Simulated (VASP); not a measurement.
# PtS₂: excitons by G0W0 and the Bethe-Salpeter equation

PtS₂, sheet, 3 atoms in the cell. PBE, G0W0 and BSE; PAW potentials S_GW, Pt_GW (PBE set).

GW step before the BSE: G0W0; Vacuum (Å): 20.

## Input

INCAR.step1:
```
SYSTEM = PtS2
EDIFF = 1E-8 ; ENCUT = 260
ISMEAR = 0 ; KPAR = 4
LASPH = .TRUE. ; LCHARG = .FALSE.
LWAVE = .TRUE. ; PREC = Accurate
SIGMA = 0.02
```

INCAR.step2, as INCAR.step1 but for:
```
- EDIFF = 1E-8
+ ALGO = Exact
+ EDIFF = 1E-7
+ ISTART = 1
+ LOPTICS = .TRUE.
+ NBANDS = 131
+ NEDOS = 2000
+ NELM = 1
```

INCAR.step3:
```
SYSTEM = PtS2
ALGO = EVGW0 ; ENCUT = 260
ENCUTGW = 80 ; ISMEAR = 0
ISTART = 1 ; KPAR = 4
LASPH = .TRUE. ; LCHARG = .FALSE.
LWAVE = .TRUE. ; NBANDS = 131
NBANDSGW = 31 ; NELMGW = 1
NOMEGA = 96 ; OMEGAMAX = 20
PREC = Accurate ; PRECFOCK = Fast
SIGMA = 0.02
```

INCAR.step4:
```
SYSTEM = PtS2
ALGO = BSE ; ANTIRES = 0
CSHIFT = 0.15 ; ENCUT = 260
ENCUTGW = 80 ; IBSE = 2
ISMEAR = 0 ; ISTART = 1
KPAR = 4 ; LASPH = .TRUE.
LCHARG = .FALSE. ; LWAVE = .FALSE.
NBANDS = 131 ; NBANDSO = 4
NBANDSV = 6 ; NBSEEIG = 4
NOMEGA = 1000 ; OMEGAMAX = 25
PREC = Accurate ; PRECFOCK = Fast
SIGMA = 0.02
```

KPOINTS:
```
Automatic mesh
0
Gamma
  10 10 1
  0 0 0
```

POSCAR:
```
PtS2
1.0
    3.5432000000      0.0000000000      0.0000000000
    1.7716000000      3.0685012107      0.0000000000
    0.0000000000      0.0000000000     22.2876151988
S Pt
2 1
Direct
    0.0000000000      0.0000000000      0.4486796775
    0.6666666666      0.6666666666      0.5513203225
    0.3333333333      0.3333333333      0.5000000000
```

Commands (each step's output is kept before the next begins):
```
cat potpaw_PBE.64/S_GW/POTCAR potpaw_PBE.64/Pt_GW/POTCAR > POTCAR
cp INCAR.step1 INCAR
mpirun -np 4 vasp_std > vasp.out
cp INCAR.step2 INCAR
mpirun -np 4 vasp_std > vasp.out
cp INCAR.step3 INCAR
mpirun -np 4 vasp_std > vasp.out
cp INCAR.step4 INCAR
mpirun -np 4 vasp_std > vasp.out
```

## Result

- First bright excitation (eV): 2.30
- First excitation (eV): 2.30
- Binding of the first excitation (eV): 0.781
- Direct quasiparticle gap on the mesh (eV): 3.08
- Direct Kohn-Sham gap on the mesh (eV): 1.97

Light absorbed by the sheet at normal incidence, to first order:

| Energy (eV) | Share (%) |
|---|---|
| 1.0 | 0.2 |
| 1.5 | 0.7 |
| 2.0 | 4.2 |
| 2.5 | 24.2 |
| 3.0 | 17.3 |
| 3.5 | 9.5 |
| 4.0 | 12.2 |
| 4.5 | 10.0 |
| 5.0 | 6.4 |
| 5.5 | 4.5 |
| 6.0 | 2.9 |
| 6.5 | 5.6 |
| 7.0 | 9.2 |
| 7.5 | 10.3 |
| 8.0 | 8.1 |
| 8.5 | 6.3 |
| 9.0 | 4.7 |
| 9.5 | 2.7 |
| 10.0 | 2.3 |

Lowest excitations:

| Energy (eV) | Strength as printed |
|---|---|
| 2.296 | 0 |
| 2.296 | 0 |
| 2.299 | 52.4 |
| 2.299 | 52.4 |
| 2.345 | 0 |
| 2.387 | 0 |
| 2.400 | 0 |
| 2.403 | 0 |

Make-up of the lowest excitation on this mesh, one of several of nearly equal energy, so its shares depend on the choice among them:

| k point | From band | To band | Share |
|---|---|---|---|
| -0.300 -0.200 0.000 | 11 | 12 | 0.08 |
| 0.300 0.200 0.000 | 11 | 12 | 0.08 |
| -0.200 -0.300 0.000 | 11 | 12 | 0.08 |
| 0.200 0.300 0.000 | 11 | 12 | 0.08 |
| -0.200 -0.200 0.000 | 11 | 12 | 0.07 |
| 0.200 0.200 0.000 | 11 | 12 | 0.07 |

The lowest pair of one-particle levels lies at 3.077 eV and the first excitation at 2.296 eV, 0.781 eV lower.

Half of the first excitation's weight sits on 7 of 2400 pairs.

Limits: The Coulomb interaction isn't cut off between the sheet's copies, so the quasiparticle gap and the binding go on moving with the vacuum; bands, mesh and cutoff of the G0W0 step are small, so absolute energies aren't converged; the pairs hold 4 valence and 6 conduction bands, and what lies beyond is missing from ε.

VASP 6.6.1 took 634 s on 4 cores (AMD EPYC 7R13 (Zen 3)), a shared host.
